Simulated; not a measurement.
An input:

```yaml
crystal:
  lattice:
    - [-1.631013818, 1.631013818, 1.631013818]
    - [1.631013818, -1.631013818, 1.631013818]
    - [1.631013818, 1.631013818, -1.631013818]
  atoms:
    - { symbol: Ta, position: [0.0, 0.0, 0.0] }
hamiltonian:
  xc: r2scan
  pseudopotentials:
    kind: paw
    paw:
      Ta: "pseudopotentials/Ta.paw"
basis:
  ecutwfc: 500
  fft_grid_basis: typed
kpoints:
  mp_grid: { grid: [22, 22, 22], shift: [0, 0, 0] }
magnetization:
  spin_polarized: false
scf:
  occupations: { method: fermi_dirac, width: 0.1 }
output:
  stress: true
```

Output

```
Engine: dft, x86_64-unknown-linux-gnu
Pseudopotentials: kind: paw
Pseudopotential: Ta, paw, valence charge 13, recommended cutoff 500 eV (meta_gga) 
Functional definition: r2SCAN
  parameter k0 = 0.174
  parameter k1 = 0.065
  parameter a1 = 4.9479
  exchange = r2scan_x(k0 = k0, k1 = k1, a1 = a1)
  correlation = r2scan_c
Crystal: 1 atoms, lattice volume = 17.355 Å³
Basis set: ecut = 500 eV, 429 PW (Γ), exchange–correlation on 96×96×96 points (64 copies of the dense FFT grid, shifted against one another)
Bands: 11, of which v1, the nominal top of the filled ones, is band 7 counted from 1 (6 counted from 0)
Symmetry: 48 space group operations
Space group: Im-3m (ITA 229), of the structure as read, at distance tolerance 2.6e-5 Å
k-points: 328 of 10648
Non-local potential: Ta, projectors of the file, l = 0: 3, l = 1: 2, l = 2: 2, l = 3: 1
PAW form: soft (Blöchl's): semilocal exchange-correlation on the pseudo side does not see the compensation charge
PAW frozen core: Ta, regenerated for the run's functional (the file was generated under x = pbe(κ = 0.804, μ = 0.2195149727645171), c = pbe(β = 0.06672455060314922))
PAW one-centre angular grid: Ta, 590 points (default); XC on 160 Gauss nodes
Initial density: superposition of atomic densities (neutral atoms: chi_scale 0, normalization atom), corrected by the library's trained network
Initial wavefunctions: pseudopotential atomic-orbital guess
Functional: x = r2scan, c = r2scan; τ floored in thin density (d = 2e-4 eV/Å³)
SCF iter   1: F=—  HF=-9944.299373 eV  |F-HF|=—  |Δ(HF+E_count)|=         —  Δρ=6.32e-3  dr2=1.84e-3  dr2_τ=1.74e-2  ethr=1.77e-3  ⟨swp⟩=5.5  Hψ=21591  notcnv=0
SCF iter   2: F=—  HF=-9944.319616 eV  |F-HF|=—  |Δ(HF+E_count)|=   2.02e-2  Δρ=3.56e-3  dr2=6.09e-4  dr2_τ=2.20e-4  ethr=1.42e-5  ⟨swp⟩=2.0  Hψ=9492  notcnv=0  defer=18
SCF iter   3: F=—  HF=-9944.320399 eV  |F-HF|=—  |Δ(HF+E_count)|=   7.83e-4  Δρ=4.92e-4  dr2=1.30e-5  dr2_τ=1.53e-5  ethr=4.69e-6  ⟨swp⟩=3.0  Hψ=5802  notcnv=0  defer=18
SCF iter   4: F=—  HF=-9944.320404 eV  |F-HF|=—  |Δ(HF+E_count)|=   5.66e-6  Δρ=9.29e-5  dr2=5.80e-7  dr2_τ=3.18e-7  ethr=9.97e-8  ⟨swp⟩=3.0  Hψ=5939  notcnv=0  defer=18
SCF iter   5: F=—  HF=-9944.320405 eV  |F-HF|=—  |Δ(HF+E_count)|=   3.22e-7  Δρ=5.44e-5  dr2=1.88e-7  dr2_τ=7.24e-8  ethr=4.46e-9  ⟨swp⟩=1.6  Hψ=4150  notcnv=0  defer=18
SCF iter   6: F=-9944.320405 eV  HF=-9944.320405 eV  |F-HF|=1.48e-8  |Δ(HF+E_count)|=   9.48e-8  Δρ=1.46e-5  dr2=1.64e-8  dr2_τ=7.46e-9  ethr=7.69e-10  ⟨swp⟩=4.8  Hψ=11537  notcnv=0
SCF 1 converged in 6 iterations: F = -9944.320405 eV  dr2 = 1.64e-8
SCF converged after 6 iterations
Free energy (F): -9944.320405 eV
Harris-Foulkes:  -9944.320405 eV  (|F-HF|=1.48e-8)
Internal energy: -9944.280281 eV  (E = F + TS)
E sigma→0 (E₀):  -9944.300343 eV
Entropy (-TS):   -0.040124 eV (-40.124 meV/atom)
Fermi energy:    19.286356 eV
--- Per-component energies (eV) ---
  E_band       = -105.670663
  E_kinetic    = 368.521896
  E_local      = -526.401495  (includes V_loc(G=0)·N_el)
  E_nonlocal   = 15.481744
  E_hartree    = 184.571853
  E_xc         = -204.943027
  E_vxc        = -222.857229  (∫ρ·V_xc dr)
  E_paw        = -8423.283342  (= ΣΔE_a)
  E_vpaw       = -120.841248  (= ΣTr[D̂ρ^β])
  E_aug_tail   = 0.000083  (compensation charges beyond the density's cutoff)
  E_vtau       = 11.281964  (kinetic-family band-sum trace: ∫τ·v_τ [+ j·A + Jᵃ·Aᵃ] dr)
  E_ewald      = -1357.471712
  E_core_change = -0.756280  (= ΣΔE_core)
  E_smearing   = -0.040124  (= −TS)
  E_closure    = 0.000000  (closes the sum)
  Σ components = -9944.320405   (vs F -9944.320405, Δ=0.00e0)
--- Stress (GPa, compression-positive) ---
        8.770185       0.000000       0.000000
        0.000000       8.770185       0.000000
        0.000000      -0.000000       8.770185
  P = ⅓ Tr σ = 8.7702 GPa (87.702 kbar)
```

Time and hardware: the r2SCAN equation of state behind this took 12 s of wall time on one thread (processor not recorded). The program was a development build.
